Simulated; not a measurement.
# Polymorphs of GaCu3Au

All numbers below come from an electronic-structure code, DFT PBE, scalar-relativistic, plane waves, PAW. Settings: cutoff 420 eV, Γ-centred meshes spaced at most about 0.3 Å⁻¹, and about 0.25 Å⁻¹ or finer for metals (2π included), Gaussian smearing. No spin polarisation.

The zero of energy is the elements' standard structures at the same level; no fitted shifts are applied.

Temperature and zero-point effects are left out. The comparison covers the computed candidates alone. Spin–orbit coupling, which can matter for Au, is left out.

Invented guesses were relaxed alike, and ends that match in structure were merged. ΔE counts from the first row. Coordination counts all near atoms (those within 1.25 times the shortest distance at each site; a plus sign parts nearer from farther groups; a slash parts the counts of unlike sites). The ends were matched against large subsets of the Crystallography Open Database and the Materials Project, so a missing match doesn't prove that a structure is unreported.

```csv
#,reached from,type and space group,atoms,Å³/atom,coordination,ΔE (meV/atom),gap on mesh (eV),in databases
1,SrNiO3 type (Cmmm),Cmmm (No. 65),5,18.1,"Ga 6, Cu 2+2/4, Au 2",0,0.00,no match
2,random cell,"antiperovskite, Pm-3m (No. 221)",5,17.6,"Ga 6, Cu 2, Au 12+8",174,0.00,no match
3,Fe3NiN type (Pm-3m),"antiperovskite, Pm-3m (No. 221)",5,22.1,"Ga 12+8, Cu 2, Au 6",280,0.00,no match
```

The lowest: Space group Cmmm (No. 65), orthorhombic, a = 5.003 Å, b = 8.037 Å, c = 4.510 Å. Around Ga lie 6 Cu at 2.26–2.37 Å; around Cu on a site of symmetry mmm lie 2 Ga at 2.26 Å and 2 Au at 2.50 Å; Cu on a site of symmetry 2/m has 2 Ga at 2.37 Å and 2 Cu at 2.50 Å; around Au lie 2 Cu at 2.50 Å. Its energy over the elements is +0.44 eV/atom. It can't be a ground state, since the elements alone are lower. An observed structure of this formula, if there is one, may be missing.

```yaml
crystal:
  lattice:
    - [2.50165, -4.01865, 0.00000]
    - [2.50165, 4.01865, 0.00000]
    - [0.00000, 0.00000, 4.51009]
  atoms:
    - { symbol: Ga, position: [0.00000, 0.00000, 0.00000] }
    - { symbol: Cu, position: [0.00000, 0.00000, 0.50000] }
    - { symbol: Cu, position: [0.50000, 0.00000, 0.00000] }
    - { symbol: Cu, position: [0.00000, 0.50000, 0.00000] }
    - { symbol: Au, position: [0.50000, 0.50000, 0.50000] }
```

The second: Space group Pm-3m (No. 221), cubic, a = 4.445 Å. Ga has 6 Cu at 2.22 Å; Cu has 2 Ga at 2.22 Å, 4 Au at 3.14 Å and 8 Cu at 3.14 Å; around Au lie 12 Cu at 3.14 Å. Counting all near atoms, the first has Ga 6, Cu 2+2/4, Au 2 and the second has Ga 6, Cu 2, Au 12+8. Cells relaxed within their symmetry can be saddle points.

Space group Pm-3m (No. 221). a = 4.445 Å, b = 4.445 Å, c = 4.445 Å, α = 90.00°, β = 90.00°, γ = 90.00°
```csv
atom,site,symmetry,x,y,z
Ga,1b,m-3m,0.5000,0.5000,0.5000
Cu,3c,4/mm.m,0.0000,0.5000,0.5000
Au,1a,m-3m,0.0000,0.0000,0.0000
```

Some types were kept out of the candidates beforehand, so the set may lack a known form.
